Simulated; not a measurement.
Theory: DFT PBE, scalar-relativistic, plane waves, PAW. Several structures of Al5GaP6 were relaxed, and the powder pattern of one of them was computed from 10° to 70° in 2θ (λ = 1.5406 Å; lines under 1 % are left out).

Cu Kα1 powder pattern (kinematic, no thermal factors).
2θ (°) (relative intensity): 10.70 (5), 16.08 (2), 21.50 (1), 22.82 (2), 23.45 (4), 25.26 (3), 28.04 (100), 31.55 (2), 32.95 (2), 34.30 (2), 35.61 (1), 36.45 (1), 39.29 (1), 40.08 (1), 46.60 (23), 46.61 (45), 55.27 (27), 55.29 (13), 68.03 (7), 68.06 (4)

Problem. Which structure gives it?
A.

```cif
data_structure
_symmetry_space_group_name_H-M 'P3m1'
_symmetry_Int_Tables_number 156
_cell_length_a 3.8862
_cell_length_b 3.8862
_cell_length_c 19.1566
_cell_angle_alpha 90.000
_cell_angle_beta 90.000
_cell_angle_gamma 120.000
_cell_volume 250.55
loop_
_atom_site_label
_atom_site_type_symbol
_atom_site_symmetry_multiplicity
_atom_site_Wyckoff_symbol
_atom_site_fract_x
_atom_site_fract_y
_atom_site_fract_z
_atom_site_occupancy
Al1 Al 1 c 0.66667 0.33333 0.16628 1
Al2 Al 1 c 0.66667 0.33333 0.49993 1
Al3 Al 1 c 0.66667 0.33333 0.83319 1
Al4 Al 1 b 0.33333 0.66667 0.99979 1
Al5 Al 1 b 0.33333 0.66667 0.66658 1
Ga1 Ga 1 b 0.33333 0.66667 0.33352 1
P1 P 1 c 0.66667 0.33333 0.29117 1
P2 P 1 c 0.66667 0.33333 0.62485 1
P3 P 1 c 0.66667 0.33333 0.95805 1
P4 P 1 b 0.33333 0.66667 0.12466 1
P5 P 1 b 0.33333 0.66667 0.45852 1
P6 P 1 b 0.33333 0.66667 0.79146 1
```

B.

```cif
data_structure
_symmetry_space_group_name_H-M 'P31m'
_symmetry_Int_Tables_number 157
_cell_length_a 6.7322
_cell_length_b 6.7322
_cell_length_c 6.3859
_cell_angle_alpha 90.000
_cell_angle_beta 90.000
_cell_angle_gamma 120.000
_cell_volume 250.65
loop_
_atom_site_label
_atom_site_type_symbol
_atom_site_symmetry_multiplicity
_atom_site_Wyckoff_symbol
_atom_site_fract_x
_atom_site_fract_y
_atom_site_fract_z
_atom_site_occupancy
Al1 Al 3 c 0.33353 0.33353 0.99987 1
Al2 Al 2 b 0.66667 0.33333 0.50007 1
Ga1 Ga 1 a 0.00000 0.00000 0.50125 1
P1 P 3 c 0.33370 0.33370 0.37450 1
P2 P 2 b 0.66667 0.33333 0.87456 1
P3 P 1 a 0.00000 0.00000 0.87636 1
```

C.

```cif
data_structure
_symmetry_space_group_name_H-M 'P-4m2'
_symmetry_Int_Tables_number 115
_cell_length_a 3.8945
_cell_length_b 3.8945
_cell_length_c 16.5182
_cell_angle_alpha 90.000
_cell_angle_beta 90.000
_cell_angle_gamma 90.000
_cell_volume 250.53
loop_
_atom_site_label
_atom_site_type_symbol
_atom_site_symmetry_multiplicity
_atom_site_Wyckoff_symbol
_atom_site_fract_x
_atom_site_fract_y
_atom_site_fract_z
_atom_site_occupancy
Al1 Al 2 f 0.50000 0.50000 0.83335 1
Al2 Al 2 e 0.00000 0.00000 0.66669 1
Al3 Al 1 c 0.50000 0.50000 0.50000 1
Ga1 Ga 1 a 0.00000 0.00000 0.00000 1
P1 P 2 g 0.50000 0.00000 0.75004 1
P2 P 2 g 0.00000 0.50000 0.58334 1
P3 P 2 g 0.50000 0.00000 0.08369 1
```

Solution. C. Its strongest line, at 2θ = 28.04°, has d = λ/(2 sin θ) = 3.180 Å and is the (1 0 3) reflection of the conventional P-4m2 cell with a = 3.894 Å, c = 16.518 Å. The others have their strongest lines at 26.5° (A); 26.5° (B).

The cells needn't be stable.
